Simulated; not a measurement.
The calculation used DFT PBE, scalar-relativistic, plane waves, PAW. Settings: cutoff 420 eV, Γ-centred meshes spaced at most about 0.3 Å⁻¹ (2π included), Gaussian smearing. No spin polarisation in the final relaxations.

Temperature and zero-point effects are left out. All come from trial cells, and lower structures may exist.

Question: Order these relaxed structures of SnGeTe2 by energy, lowest first, with the energy over the lowest of them.
A.

```cif
data_structure
_symmetry_space_group_name_H-M 'Pmc2_1'
_symmetry_Int_Tables_number 26
_cell_length_a 4.3420
_cell_length_b 4.7372
_cell_length_c 12.1471
_cell_angle_alpha 90.000
_cell_angle_beta 90.000
_cell_angle_gamma 90.000
_cell_volume 249.85
loop_
_atom_site_label
_atom_site_type_symbol
_atom_site_symmetry_multiplicity
_atom_site_Wyckoff_symbol
_atom_site_fract_x
_atom_site_fract_y
_atom_site_fract_z
_atom_site_occupancy
Sn1 Sn 2 a 0.00000 0.14973 0.61658 1
Ge1 Ge 2 b 0.50000 0.36473 0.37249 1
Te1 Te 2 a 0.00000 0.24738 0.86308 1
Te2 Te 2 b 0.50000 0.28044 0.14785 1
```

B.

```cif
data_structure
_symmetry_space_group_name_H-M 'Pm'
_symmetry_Int_Tables_number 6
_cell_length_a 4.5479
_cell_length_b 4.3708
_cell_length_c 6.3165
_cell_angle_alpha 90.000
_cell_angle_beta 92.357
_cell_angle_gamma 90.000
_cell_volume 125.45
loop_
_atom_site_label
_atom_site_type_symbol
_atom_site_symmetry_multiplicity
_atom_site_Wyckoff_symbol
_atom_site_fract_x
_atom_site_fract_y
_atom_site_fract_z
_atom_site_occupancy
Sn1 Sn 1 b 0.51189 0.50000 0.49382 1
Ge1 Ge 1 a 0.97218 0.00000 0.01573 1
Te1 Te 1 a 0.03972 0.00000 0.46616 1
Te2 Te 1 b 0.56021 0.50000 0.98229 1
```

Answer: B (0 meV/atom), A (26 meV/atom). Forms: B Sn and Ge ordered on rock salt sites, Pm; A Pmc2_1. Counting Te atoms around Ge and Sn (those within 1.25 times the shortest such distance or 1.15 times the sum of covalent radii, 1.27 where that leaves under three; a plus sign parts nearer from farther groups): B has Sn 6, Ge 3+3; A has Sn 3+3, Ge 3.

Weakly bound directions are ill-defined at this level, which has no dispersion term (Pmc2_1), and this can change margins and order among such cells. Spin–orbit coupling, which can matter for Te, is left out. Cells relaxed within their symmetry can be saddle points. Some types were kept out of the candidates beforehand, so the set may lack a known form.

Of two of the runs behind this (PBE cell relaxation; inputs of 4 to 8 atoms), the shorter needed 9.1 min of wall time and the longer 10 min, on one thread of Intel Xeon at 2.5 GHz (Skylake/Cascade Lake). Launch command: `dft run input.yaml --threads 1 --pin off --max-ram 2560MiB --backend cpu --events-out ev --progress --plain --runs-dir out`. The hosts were shared, and the program was a development build.
